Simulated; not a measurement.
**Phonon-limited resistivity of ZnAg in the L11 ordering**

Wanted: the electron–phonon coupling λ, α²F(ω) and the phonon-limited resistivity of ZnAg in the L11 ordering, on meshes from cheap to dear.

Calculated with an electronic-structure code; DFT PBE, scalar-relativistic, plane waves, PAW, in the first sound run; inputs show where later runs differ.

The structure was built from a prototype and need not be the compound's stable phase.

### Step 1. Starting point

It takes space group R-3m (No. 166, trigonal). Conventional cell: a = 2.835 Å, b = 2.835 Å, c = 13.890 Å, α = 90.00°, β = 90.00°, γ = 120.00°. Nearest to Ag lie 6 Ag at 2.84 Å and 6 Zn at 2.84 Å. Nearest to Zn lie 6 Ag at 2.84 Å and 6 Zn at 2.84 Å. Farther neighbours are not listed.

### Step 2. Relaxation

Lattice constant and positions set the bands and the force constants, so the cell is relaxed first.

File input.yaml:

```yaml
crystal:
  lattice:
    - [4.00958, 2.00479, 2.00479]
    - [2.00479, 4.00958, 2.00479]
    - [2.00479, 2.00479, 4.00958]
  atoms:
    - { symbol: Ag, position: [0.0, 0.0, 0.0] }
    - { symbol: Zn, position: [0.5, 0.5, 0.5] }
kpoints:
  mp_grid: { grid: [12, 12, 12] }
hamiltonian:
  xc: pbe
scf:
  occupations: { method: gaussian, width: 0.1 }
output:
  forces: true
  stress: true
  eigenvalues: true
  write_density: true
  write_potential: true
  elf: true
  volumetric_format: npy
relax:
  adjacent_minimum: "off"
  f_tol: 0.005
  max_steps: 80
  cell: { stress_tol: 0.05 }
```

Command:

```bash
$ dft run input.yaml --threads 4 --pin off --max-ram 8192MiB --backend cpu --events-out ev --progress --plain --runs-dir out
```

Numbers of over 12 decimals in the logs are rounded to 6 here.

Log:

```text
basis.fft_grid_basis auto: the FFT boxes are laid along the combinations [[1, -1, 0], [0, 1, 0], [0, -1, 1]] of the cell's own vectors, 2.835, 4.911 and 2.835 Å long. The dense box has 20×36×20 points. Along the cell's own vectors, as sized, it would have 36×36×36, 3.24 times as many. Of the 12 symmetry operations that the crystal satisfies within crystal.symmetry.tolerance (time reversal apart; of a slab, those that [...]
Engine: dft, aarch64-unknown-linux-gnu
Pseudopotentials: kind: paw
Pseudopotential: Ag, paw, valence charge 19, recommended cutoff 420 eV (normal), Ag.paw
Pseudopotential: Zn, paw, valence charge 12, recommended cutoff 420 eV (normal), Zn.paw
Functional definition: PBE
  parameter kappa = 0.804
  parameter beta = 0.066725
  exchange = pbe_x(kappa = kappa, mu = beta*pi^2/3)
  correlation = pbe_c(beta = beta)
Crystal: 2 atoms, lattice volume = 32.230 Å³
Basis set: ecut = 420 eV, 663 PW (Γ), FFT grids on a1−a2, a2, −a2+a3, exchange–correlation on 40×72×40 points (8 copies of the dense FFT grid, shifted against one another)
Bands: 20, of which v1, the nominal top of the filled ones, is band 16 counted from 1 (15 counted from 0)
Symmetry: 12 space group operations
Space group: R-3m (ITA 166), of the structure as read, at distance tolerance 3.2e-5 Å
k-points: 189 of 1728
Non-local potential: Ag, projectors of the file, l = 0: 3, l = 1: 2, l = 2: 2, l = 3: 1
Non-local potential: Zn, projectors of the file, l = 0: 2, l = 1: 2, l = 2: 3, l = 3: 1
PAW form: soft (Blöchl's): semilocal exchange-correlation on the pseudo side does not see the compensation charge
PAW one-centre angular grid: Ag, 590 points (default); XC on 64 Gauss nodes
PAW one-centre angular grid: Zn, 590 points (default); XC on 64 Gauss nodes
Initial density: superposition of atomic densities (neutral atoms: chi_scale 0, normalization atom), corrected by the library's trained network
Initial wavefunctions: pseudopotential atomic-orbital guess
Functional: x = pbe(κ = 0.804, μ = 0.219515), c = pbe(β = 0.066725)
SCF iter   1: F=—  HF=-10909.639187 eV  |F-HF|=—  |Δ(HF+E_count)|=         —  Δρ=1.48e-3  dr2=3.96e-4  ethr=1.77e-3  ⟨swp⟩=5.0  Hψ=15726  notcnv=0
preconditioner: auto → none  [metal: Δε(μ)=0.021 eV  Ē_g=12.624 eV  σ=0.100 eV  W_gap=0.12  n_scr=8 (ndim 8)  ℏωp=31.4 eV  f_vac=0.000  D(μ)=0.56/eV (n_scr^D=2)  sad-step TF]
SCF iter   2: F=—  HF=-10909.639930 eV  |F-HF|=—  |Δ(HF+E_count)|=   7.42e-4  Δρ=8.42e-4  dr2=1.33e-4  ethr=1.28e-6  ⟨swp⟩=2.3  Hψ=7673  notcnv=0
SCF iter   3: F=—  HF=-10909.639967 eV  |F-HF|=—  |Δ(HF+E_count)|=   3.77e-5  Δρ=4.23e-4  dr2=9.66e-5  ethr=4.28e-7  ⟨swp⟩=2.0  Hψ=5915  notcnv=0
SCF iter   4: F=—  HF=-10909.639938 eV  |F-HF|=—  |Δ(HF+E_count)|=   2.92e-5  Δρ=1.24e-4  dr2=4.79e-6  ethr=3.12e-7  ⟨swp⟩=2.0  Hψ=4826  notcnv=0
SCF iter   5: F=—  HF=-10909.639937 eV  |F-HF|=—  |Δ(HF+E_count)|=   9.51e-7  Δρ=6.42e-5  dr2=7.53e-7  ethr=1.55e-8  ⟨swp⟩=2.0  Hψ=5859  notcnv=0
SCF iter   6: F=-10909.639937 eV  HF=-10909.639937 eV  |F-HF|=2.63e-9  |Δ(HF+E_count)|=   1.43e-7  Δρ=1.77e-5  dr2=4.55e-8  ethr=3.23e-10  ⟨swp⟩=6.6  Hψ=23750  notcnv=0
SCF 1 converged in 6 iterations: F = -10909.639937 eV  dr2 = 4.55e-8
  greatest PAW one-centre occupation: 1.000 electrons in one spin orbital (limit 2), on the Ag atom at site 0 (counted from 0), in its partial waves of l = 0
relax step   1: F+E_penalty+E_count = -10909.63993693 eV  Δ(F+E_penalty+E_count) = +0.000e0 eV  max|allowed force component| = 9.677e-29 eV/Å  Δτ_max = 0.0000 Å  P = +1.676 GPa  Ω = 32.230 Å³  (6 SCF iters, dr2 threshold 1.00e-7 eV, accepted)
Crystal: 2 atoms, lattice volume = 32.968 Å³
Basis set: ecut = 420 eV, 651 PW (Γ), FFT grids on a1−a2, a2, −a2+a3, exchange–correlation on 40×72×40 points (8 copies of the dense FFT grid, shifted against one another)
Initial density: handed on by an earlier stage of this run
Initial wavefunctions: those handed on with the density
iter 1 solved again at ethr=7.95e-6 eV; its pass at ethr=3.10e-3 eV (dr2=2.47e-3 eV) is discarded
SCF iter   1: F=—  HF=-10909.659073 eV  |F-HF|=—  |Δ(HF+E_count)|=         —  Δρ=2.37e-3  dr2=2.56e-3  ethr=7.95e-6  ⟨swp⟩=2.0  Hψ=24560  notcnv=0
preconditioner: auto → Kerker (q_TF=auto, 2.700 Å⁻¹)  [metal: Δε(μ)=0.049 eV  Ē_g=12.442 eV  σ=0.100 eV  W_gap=0.26  n_scr=14 (ndim 8)  ℏωp=31.0 eV  f_vac=0.000  D(μ)=0.68/eV (n_scr^D=2)]
SCF iter   2: F=—  HF=-10909.658618 eV  |F-HF|=—  |Δ(HF+E_count)|=   4.55e-4  Δρ=1.05e-3  dr2=6.51e-4  ethr=7.95e-6  ⟨swp⟩=2.0  Hψ=5919  notcnv=0
SCF iter   3: F=—  HF=-10909.658510 eV  |F-HF|=—  |Δ(HF+E_count)|=   1.08e-4  Δρ=6.19e-4  dr2=1.70e-4  ethr=2.10e-6  ⟨swp⟩=2.1  Hψ=5514  notcnv=0
SCF iter   4: F=—  HF=-10909.658469 eV  |F-HF|=—  |Δ(HF+E_count)|=   4.02e-5  Δρ=3.54e-4  dr2=4.62e-5  ethr=5.47e-7  ⟨swp⟩=2.0  Hψ=5093  notcnv=0
SCF iter   5: F=—  HF=-10909.658455 eV  |F-HF|=—  |Δ(HF+E_count)|=   1.46e-5  Δρ=1.12e-4  dr2=4.46e-6  ethr=1.49e-7  ⟨swp⟩=2.0  Hψ=5547  notcnv=0
SCF iter   6: F=-10909.658454 eV  HF=-10909.658454 eV  |F-HF|=2.41e-8  |Δ(HF+E_count)|=   1.23e-6  Δρ=1.79e-5  dr2=1.36e-7  ethr=6.45e-10  ⟨swp⟩=9.0  Hψ=31164  notcnv=0
SCF 2 converged in 6 iterations: F = -10909.658454 eV  dr2 = 1.36e-7
relax step   2: F+E_penalty+E_count = -10909.65845362 eV  Δ(F+E_penalty+E_count) = -1.852e-2 eV  max|allowed force component| = 6.521e-29 eV/Å  Δτ_max = 0.0000 Å  P = -0.500 GPa  Ω = 32.968 Å³  energy of the carried Pulay correction = -4.233e-4 eV  (6 SCF iters, dr2 threshold 2.00e-7 eV, accepted)
Crystal: 2 atoms, lattice volume = 32.683 Å³
Basis set: ecut = 420 eV, 639 PW (Γ), FFT grids on a1−a2, a2, −a2+a3, exchange–correlation on 40×72×40 points (8 copies of the dense FFT grid, shifted against one another)
iter 1 solved again at ethr=1.91e-6 eV; its pass at ethr=3.10e-3 eV (dr2=5.91e-4 eV) is discarded
SCF iter   1: F=—  HF=-10909.659166 eV  |F-HF|=—  |Δ(HF+E_count)|=         —  Δρ=1.10e-3  dr2=5.48e-4  ethr=1.91e-6  ⟨swp⟩=2.0  Hψ=23609  notcnv=0
preconditioner: auto → Kerker (q_TF=auto, 2.704 Å⁻¹)  [metal: Δε(μ)=0.048 eV  Ē_g=12.496 eV  σ=0.100 eV  W_gap=0.25  n_scr=14 (ndim 8)  ℏωp=31.2 eV  f_vac=0.000  D(μ)=0.67/eV (n_scr^D=2)]
SCF iter   2: F=—  HF=-10909.659052 eV  |F-HF|=—  |Δ(HF+E_count)|=   1.14e-4  Δρ=4.07e-4  dr2=8.02e-5  ethr=1.77e-6  ⟨swp⟩=2.5  Hψ=5702  notcnv=0
SCF iter   3: F=—  HF=-10909.659024 eV  |F-HF|=—  |Δ(HF+E_count)|=   2.82e-5  Δρ=1.99e-4  dr2=1.50e-5  ethr=2.59e-7  ⟨swp⟩=1.4  Hψ=3985  notcnv=0
SCF iter   4: F=—  HF=-10909.659023 eV  |F-HF|=—  |Δ(HF+E_count)|=   1.12e-6  Δρ=1.24e-4  dr2=3.45e-6  ethr=4.84e-8  ⟨swp⟩=2.4  Hψ=6698  notcnv=0
SCF iter   5: F=—  HF=-10909.659021 eV  |F-HF|=—  |Δ(HF+E_count)|=   1.73e-6  Δρ=2.84e-5  dr2=3.53e-7  ethr=1.11e-8  ⟨swp⟩=2.0  Hψ=5634  notcnv=0
SCF iter   6: F=-10909.659021 eV  HF=-10909.659021 eV  |F-HF|=1.84e-8  |Δ(HF+E_count)|=   7.82e-8  Δρ=7.22e-6  dr2=2.69e-8  ethr=6.45e-10  ⟨swp⟩=9.8  Hψ=28729  notcnv=0
SCF 3 converged in 6 iterations: F = -10909.659021 eV  dr2 = 2.69e-8
relax step   3: F+E_penalty+E_count = -10909.65902098 eV  Δ(F+E_penalty+E_count) = -5.674e-4 eV  max|allowed force component| = 3.787e-29 eV/Å  Δτ_max = 0.0000 Å  P = +0.256 GPa  Ω = 32.683 Å³  energy of the carried Pulay correction = -2.727e-4 eV  (6 SCF iters, dr2 threshold 2.00e-7 eV, accepted)
[...]
relax step   4: F+E_penalty+E_count = -10909.65906054 eV  Δ(F+E_penalty+E_count) = -3.955e-5 eV  max|allowed force component| = 2.945e-29 eV/Å  Δτ_max = 0.0000 Å  P = +0.002 GPa  Ω = 32.777 Å³  energy of the carried Pulay correction = -3.230e-4 eV  (5 SCF iters, dr2 threshold 2.00e-7 eV, accepted)
Initial wavefunctions: pseudopotential atomic-orbital guess (no wavefunctions were taken with the density)
iter 1 solved again at ethr=2.17e-8 eV; its pass at ethr=3.10e-3 eV (dr2=6.72e-6 eV) is discarded
SCF iter   1: F=—  HF=-10909.659167 eV  |F-HF|=—  |Δ(HF+E_count)|=         —  Δρ=3.88e-4  dr2=1.37e-6  ethr=2.17e-8  ⟨swp⟩=3.1  Hψ=27089  notcnv=0
preconditioner: auto → Kerker (q_TF=auto, 2.703 Å⁻¹)  [metal: Δε(μ)=0.043 eV  Ē_g=12.482 eV  σ=0.100 eV  W_gap=0.23  n_scr=14 (ndim 8)  ℏωp=31.1 eV  f_vac=0.000  D(μ)=0.67/eV (n_scr^D=2)]
SCF iter   2: F=—  HF=-10909.659304 eV  |F-HF|=—  |Δ(HF+E_count)|=   1.37e-4  Δρ=1.99e-4  dr2=4.59e-7  ethr=4.43e-9  ⟨swp⟩=2.0  Hψ=4685  notcnv=0
SCF iter   3: F=—  HF=-10909.659352 eV  |F-HF|=—  |Δ(HF+E_count)|=   4.78e-5  Δρ=3.58e-5  dr2=6.29e-8  ethr=1.48e-9  ⟨swp⟩=2.0  Hψ=5688  notcnv=0
SCF iter   4: F=—  HF=-10909.659353 eV  |F-HF|=—  |Δ(HF+E_count)|=   1.14e-6  Δρ=3.18e-6  dr2=2.76e-9  ethr=2.03e-10  ⟨swp⟩=2.0  Hψ=5822  notcnv=0
SCF iter   5: F=—  HF=-10909.659353 eV  |F-HF|=—  |Δ(HF+E_count)|=   1.50e-9  Δρ=1.24e-6  dr2=5.83e-10  ethr=8.89e-12  ⟨swp⟩=2.0  Hψ=4771  notcnv=0
SCF iter   6: F=—  HF=-10909.659353 eV  |F-HF|=—  |Δ(HF+E_count)|=  1.46e-10  Δρ=6.50e-7  dr2=1.46e-10  ethr=1.88e-12  ⟨swp⟩=2.0  Hψ=5125  notcnv=0
SCF iter   7: F=-10909.659353 eV  HF=-10909.659353 eV  |F-HF|=3.64e-12  |Δ(HF+E_count)|=  9.46e-11  Δρ=1.35e-7  dr2=1.02e-11  ethr=1.00e-12  ⟨swp⟩=4.3  Hψ=16746  notcnv=0
SCF 5 converged in 7 iterations: F = -10909.659353 eV  dr2 = 1.02e-11
relax step   5: F+E_penalty+E_count = -10909.65935316 eV  Δ(F+E_penalty+E_count) = -2.926e-4 eV  max|allowed force component| = 2.104e-29 eV/Å  Δτ_max = 0.0000 Å  P = -0.005 GPa  Ω = 32.777 Å³  stress off target by 9.83e-3 GPa  SCF on the basis re-selected at this cell (its energy is not comparable with the rows above)  (7 SCF iters)
basis re-selected at this cell: Δ(F+E_penalty+E_count) = -2.926e-4 eV, ΔP = -0.006 GPa vs the last step (what re-selecting the basis moved, of the pressure what is left beyond the Pulay correction that the steps carried, after the strain that the cell walked since its last selection, with what the two solves' SCF thresholds leave and, on support functions, any second-order correction that the steps lacked; it is no m [...]
SCF converged after 7 iterations
Free energy (F): -10909.659353 eV
Harris-Foulkes:  -10909.659353 eV  (|F-HF|=3.64e-12)
Internal energy: -10909.655993 eV  (E = F + TS)
E sigma→0 (E₀):  -10909.657673 eV
Entropy (-TS):   -0.003360 eV (-1.680 meV/atom)
Fermi energy:    14.206090 eV
--- Per-component energies (eV) ---
  E_band       = -212.448976
  E_kinetic    = 657.476566
  E_local      = -3915.938275  (includes V_loc(G=0)·N_el)
  E_nonlocal   = 691.116524
  E_hartree    = 1723.199645
  E_xc         = -322.338393
  E_vxc        = -287.223828  (∫ρ·V_xc dr)
  E_paw        = -5727.385852  (= ΣΔE_a)
  E_vpaw       = -804.279142  (= ΣTr[D̂ρ^β])
  E_aug_tail   = -0.000009  (compensation charges beyond the density's cutoff)
  E_ewald      = -4015.786197
  E_smearing   = -0.003360  (= −TS)
  E_closure    = 0.000000  (closes the sum)
  Σ components = -10909.659353   (vs F -10909.659353, Δ=0.00e0)
--- Forces (eV/Å), atoms counted from 1 ---
  atom   1  Ag    -0.00000000     0.00000000     0.00000000
  atom   2  Zn    -0.00000000     0.00000000    -0.00000000
  max |Σ_I F_I| component: 1.26e-28 eV/Å
--- Stress (GPa, compression-positive) ---
       -0.004789      -0.002519      -0.002519
       -0.002519      -0.004789      -0.002519
       -0.002519      -0.002519      -0.004789
  P = ⅓ Tr σ = -0.0048 GPa (-0.048 kbar)
--- Band table (eV; the first three rows and the last of 189) ---
  k-point 0: bands = [... 12 lower, 9.2780, 10.2067, 10.2067, 12.7925, 15.9542, 28.5104, 28.5104, 29.2526]
  k-point 1: bands = [... 12 lower, 9.3700, 9.9577, 10.1785, 13.1592, 16.1012, 26.8056, 27.9677, 29.0117]
  k-point 2: bands = [... 12 lower, 9.4906, 9.6310, 10.1007, 13.9274, 16.6179, 23.7906, 26.9338, 27.9573]
  k-point 188: bands = [... 12 lower, 9.2080, 9.2080, 10.1168, 10.1168, 23.5874, 24.8754, 29.4167, 29.4167]
--- Relaxed structure (4 steps of the walk, 4 accepted, 1 SCFs on fresh bases) ---
  F+E_penalty+E_count = -10909.65935316 eV   max|allowed force component| = 2.104e-29 eV/Å   (the final SCF, on the basis selected at the relaxed cell)
  cell:  # Å, volume = 32.7769 Å³
    - [3.971921, 1.924836, 1.924836]
    - [1.924836, 3.971921, 1.924836]
    - [1.924836, 1.924836, 3.971921]
  atoms:
    - { symbol: Ag, position: [0, 0, 0] }
    - { symbol: Zn, position: [0.500000, 0.500000, 0.5] }
```

It took 8.8 s on 4 threads of Arm Neoverse V2, shared host; peak memory 0.42 GiB.

Step by step:

```csv
step,energy less that of the first step (eV),largest force component (eV/Å),pressure (GPa),volume (Å³)
1,0.0000,0.0000,1.68,32.23
2,-0.0185,0.0000,-0.50,32.97
3,-0.0191,0.0000,0.26,32.68
4,-0.0191,0.0000,0.00,32.78
5*,-0.0194,0.0000,0.00,32.78
```

Relaxation steps marked * repeat the geometry before them on a plane-wave basis chosen anew for their cell, so energy and pressure can jump there.

The run keeps the 12 symmetry operations that it works with, so distortions that break them were not tested.

```csv
"conventional cell, symmetrised",before,after,change
a (Å),2.835,2.895,+2.1 %
b (Å),2.835,2.895,+2.1 %
c (Å),13.890,13.547,-2.5 %
volume (Å³/atom),16.12,16.39,+1.7 %
```

The relaxed structure:

```cif
data_structure
_symmetry_space_group_name_H-M 'P 1'
_symmetry_Int_Tables_number 1
_cell_length_a 4.8152
_cell_length_b 4.8152
_cell_length_c 4.8152
_cell_angle_alpha 34.989
_cell_angle_beta 34.989
_cell_angle_gamma 34.989
_cell_volume 32.78
loop_
_atom_site_label
_atom_site_type_symbol
_atom_site_fract_x
_atom_site_fract_y
_atom_site_fract_z
_atom_site_occupancy
Ag1 Ag 0.00000 0.00000 0.00000 1
Zn2 Zn 0.50000 0.50000 0.50000 1
```

Numbers from this step:

```
pressure          : -0.004789 GPa
volume per atom   : 16.39 Å³
metallic on mesh  : yes
gap on the k-mesh : 0 eV
```

Electrostatic potential energy in the ac plane of the conventional cell at fractional y = 0.000, with atoms of Ag and Zn within 0.2 Å of it. With pseudopotentials it is smooth inside the atoms' cores, unlike the true potential.

Ten even steps from '_' (-24 eV) to '@' (17 eV), each cell a mean:
```
____..--**%%@@@@@@##++::..__
++****%%%%@@@@@@@@@@%%##****
@@@@@@@@@@@@%%%%%%@@@@@@@@@@
@@@@@@@@%%##**++**##%%@@@@@@
@@@@@@@@%%##****####%%@@@@@@
@@@@@@@@@@@@@@@@@@@@@@@@@@@@
@@@@@@@@@@%%%%%%%%%%@@@@@@@@
@@@@@@%%##**++++++**%%@@@@@@
@@@@@@@@%%##**++**##%%@@@@@@
@@@@@@@@@@@@@@@@@@@@@@@@@@@@
====++##%%@@@@@@@@@@%%**++==
______::**%%@@@@@@%%++::____
____..--**%%@@@@@@%%**--..__
****##%%@@@@@@@@@@@@@@%%##**
@@@@@@@@@@%%%%%%%%%%@@@@@@@@
@@@@@@%%##**++++++**%%@@@@@@
@@@@@@@@%%##**++**##%%@@@@@@
@@@@@@@@@@@@%%%%%%@@@@@@@@@@
@@@@@@@@@@@@%%%%%%@@@@@@@@@@
@@@@@@@@%%##**++**##%%@@@@@@
@@@@@@@@%%##****##%%%%@@@@@@
@@@@@@@@@@@@@@@@@@@@@@@@@@@@
--==++**%%@@@@@@@@@@%%**==--
______::++##@@@@%%##==..____
```
Columns run along a (2.9 Å; values clipped at the 3rd and 97th percentile), rows up along c (13.5 Å), edges of the conventional cell, whose origin can differ from the input's. Atoms in or near the plane, at fractional coordinates: Ag at (0.00, 0.00), Zn at (0.00, 0.50).

Valence density in the ac plane of the conventional cell at fractional y = 0.000, with atoms of Ag and Zn within 0.2 Å of it. It is the smooth field of the valence electrons, not physical close to the nuclei.

Ten steps, logarithmic in the rise over the least value, from '_' (0 e/Å³) to '@' (26 e/Å³), each cell a mean:
```
%%%%##++--..____....--++##%%
----::....__________..::----
____________________________
________......::....________
__________..........________
____________________________
__________..........________
______..::::------::....____
______....::----::::....____
______________..____________
----::..____________....::--
@@%%**--::..______..::==##@@
%%##++--..__________::--**%%
::......______________....::
__________..........________
______..::::------::....____
______....::----::::..______
____________......__________
______________..____________
________......::....________
__________..........________
..__________________________
++++==::..________....--==++
@@%%##++--....__..::==**##%%
```
Columns run along a (2.9 Å), rows up along c (13.5 Å), edges of the conventional cell, whose origin can differ from the input's. Atoms in or near the plane, at fractional coordinates: Ag at (0.00, 0.00), Zn at (0.00, 0.50).

ELF in the ac plane of the conventional cell at fractional y = 0.000, with atoms of Ag and Zn within 0.2 Å of it. It is the smooth field of the valence electrons, not physical close to the nuclei.

Values, 24 rows by 14 columns, each cell a mean:
```
0.67 0.63 0.55 0.43 0.30 0.22 0.18 0.18 0.18 0.22 0.33 0.46 0.57 0.65
0.33 0.32 0.28 0.24 0.21 0.21 0.22 0.22 0.22 0.21 0.21 0.25 0.29 0.32
0.24 0.24 0.24 0.23 0.22 0.21 0.21 0.21 0.21 0.21 0.22 0.24 0.24 0.24
0.29 0.28 0.26 0.22 0.20 0.19 0.19 0.19 0.19 0.19 0.20 0.23 0.26 0.28
0.26 0.26 0.24 0.22 0.20 0.20 0.19 0.19 0.19 0.20 0.20 0.22 0.25 0.26
0.21 0.22 0.22 0.23 0.22 0.22 0.21 0.21 0.21 0.22 0.22 0.23 0.22 0.22
0.18 0.18 0.18 0.19 0.20 0.21 0.22 0.23 0.22 0.20 0.19 0.19 0.18 0.18
0.19 0.18 0.18 0.19 0.23 0.29 0.33 0.34 0.32 0.27 0.21 0.18 0.18 0.19
0.22 0.21 0.20 0.19 0.22 0.26 0.30 0.31 0.29 0.25 0.21 0.19 0.20 0.22
0.26 0.25 0.24 0.22 0.21 0.20 0.20 0.20 0.20 0.20 0.21 0.23 0.24 0.25
0.14 0.15 0.18 0.20 0.21 0.22 0.24 0.24 0.24 0.22 0.21 0.19 0.17 0.15
0.01 0.02 0.05 0.13 0.19 0.20 0.24 0.26 0.23 0.20 0.18 0.11 0.04 0.01
0.03 0.04 0.08 0.15 0.19 0.21 0.24 0.26 0.24 0.20 0.19 0.13 0.07 0.04
0.19 0.19 0.20 0.21 0.22 0.22 0.23 0.23 0.23 0.22 0.22 0.21 0.20 0.19
0.26 0.25 0.23 0.21 0.20 0.20 0.21 0.22 0.21 0.20 0.21 0.22 0.24 0.25
0.21 0.20 0.19 0.19 0.23 0.28 0.33 0.35 0.32 0.28 0.22 0.19 0.19 0.20
0.18 0.18 0.18 0.18 0.21 0.26 0.29 0.31 0.29 0.26 0.21 0.18 0.18 0.18
0.19 0.19 0.19 0.20 0.20 0.21 0.21 0.21 0.21 0.21 0.20 0.20 0.19 0.19
0.23 0.23 0.23 0.23 0.22 0.21 0.21 0.21 0.21 0.21 0.22 0.23 0.23 0.23
0.27 0.26 0.24 0.21 0.20 0.19 0.19 0.19 0.19 0.19 0.20 0.22 0.25 0.27
0.28 0.28 0.26 0.23 0.20 0.19 0.19 0.19 0.19 0.19 0.21 0.23 0.27 0.28
0.23 0.23 0.23 0.23 0.22 0.22 0.22 0.22 0.22 0.22 0.22 0.23 0.23 0.23
0.43 0.40 0.35 0.28 0.22 0.20 0.21 0.21 0.20 0.20 0.24 0.30 0.37 0.41
0.76 0.71 0.61 0.48 0.33 0.22 0.18 0.18 0.19 0.24 0.37 0.52 0.63 0.72
```
Columns run along a (2.9 Å), rows up along c (13.5 Å), edges of the conventional cell, whose origin can differ from the input's. Atoms in or near the plane, at fractional coordinates: Ag at (0.00, 0.00), Zn at (0.00, 0.50).

The largest force is now zero by symmetry and the largest stress component 0.0048 GPa.

[end of part 1 of 4]

[Logs are printed without paths, hosts, clocks, repeated set-up lines and the standing remarks that a program may print on its own settings, such as how far it seeks lower states.]

[Hosts, paths, dates, database ids (printed as entryN), source tags and the programs' standing remarks are cut or masked in the printed files.]
